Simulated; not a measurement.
The system is HgS.

```
Hg S
1.0
     3.64617    0.00000    0.00000
    -1.82308    3.15767    0.00000
     0.00000    0.00000    5.86498
Hg S
1 1
Cartesian
  0.0000 2.1051 0.0000
  1.8231 1.0526 2.9325
```

The cell was built by a generator and needn't be a form met in nature.

Program: an electronic-structure code. Alike in all runs: potentials or basis built-in PAW; cell as given; cutoff (eV) 420. Hardware: 2 threads of Arm Neoverse V2 (shared host).

Question: Order these runs on this cell by their wall time, lowest first.
A. task band structure; level PBEsol; spin SOC, no magnetisation; k mesh 6 × 6 × 4; smearing fermi-dirac 0.05 eV; points for each segment of the path 14
B. task band structure; level RPBE; spin off; k mesh 8 × 8 × 5; smearing fermi-dirac 0.05 eV; points for each segment of the path 14
C. task single point; level PBE; spin off; k mesh 8 × 8 × 5; smearing gaussian 0.012 eV

Answer: C (1.5 s), B (6.9 s), A (19 s).
